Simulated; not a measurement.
Ba₃CaSe₄, ordered on the rocksalt lattice (I4/mmm) with 8 atoms a cell, relaxed with r2SCAN. It is tetragonal, I4/mmm (No. 139); a = 6.515 Å, c = 12.938 Å in the conventional setting, 34.32 Å³ an atom. Around Ca lie 6 Se at 3.02–3.26 Å; around Se lie 1 Ca at 3.02 Å and 5 Ba at 3.26–3.45 Å; around Ba lie 6 Se at 3.23–3.26 Å; around Se lie 4 Ba at 3.23–3.26 Å and 2 Ca at 3.26 Å; around Ba lie 6 Se at 3.26–3.45 Å.

```
Ca Se Ba
1.0
    -3.25745    3.25745    6.46894
     3.25745   -3.25745    6.46894
     3.25745    3.25745   -6.46894
Ca Se Ba
1 4 3
Direct
  0.00000 0.00000 0.00000
  0.76639 0.76639 0.00000
  0.00000 0.50000 0.50000
  0.23361 0.23361 0.00000
  0.50000 0.00000 0.50000
  0.25000 0.75000 0.50000
  0.50000 0.50000 0.00000
  0.75000 0.25000 0.50000
```

The questions ask for values computed with a plane-wave code on this geometry. Note: simulated data, non-magnetic, for a generated structure that need not be the stable one.

**Question.** Is there a gap with PBE, and of what kind?

**Answer.** With PBE the gap is 2.02 eV and direct, at Γ.

**Question.** What does PBE+SOC give for the gap (6×6×6 mesh)?

**Answer.** The PBE+SOC gap is direct at Γ: 1.89 eV. The gap differs by -0.13 eV from PBE's.

**Question.** Estimate the gap with r2SCAN on 6×6×6.

**Answer.** r2SCAN gives a direct gap of 2.41 eV at Γ. The gap differs by +0.39 eV from PBE's.

**Question.** How does the gap change from PBE to HSE06 (4×4×4)?

**Answer.** With HSE06 the gap is 2.87 eV and direct, at Γ. The gap differs by +0.85 eV from PBE's.

**Question.** How does the gap change from PBE to PBE0 (4×4×4)?

**Answer.** PBE0 gives a direct gap of 3.54 eV at Γ. The gap differs by +1.52 eV from PBE's.

**Question.** What does G0W0@PBE with 819 empty bands, a screening cutoff of 120 eV and a 4×4×4 mesh give?

**Answer.** 3.27 eV (PBE's gap over the path plus the quasiparticle shift read on the mesh). Over the mesh points the PBE gap of 2.02 eV becomes a quasiparticle gap of 3.27 eV (direct at Γ), a change of +1.25 eV. Renormalisation factors Z lie between 0.75 and 0.80. G0W0 values are finite-basis, finite-mesh values.

**Question.** What do these levels agree on?

**Answer.** Taking G0W0@PBE (819 empty bands, 120 eV, 4×4×4), 3.27 eV, as the yardstick (a computed one, not at the basis limit), PBE0 comes nearest, +0.27 eV off. The others: HSE06 -0.40, r2SCAN -0.86, PBE -1.25 eV. The yardstick's own error is a tenth of an eV or more. r2SCAN covers 46 % of the step from PBE to HSE06. For gaps to 0.1 eV, spin-orbit coupling (up to 0.13 eV here) has to be included. All these functionals give a gap of the same kind, direct.

Only the levels marked +SOC include spin-orbit coupling.
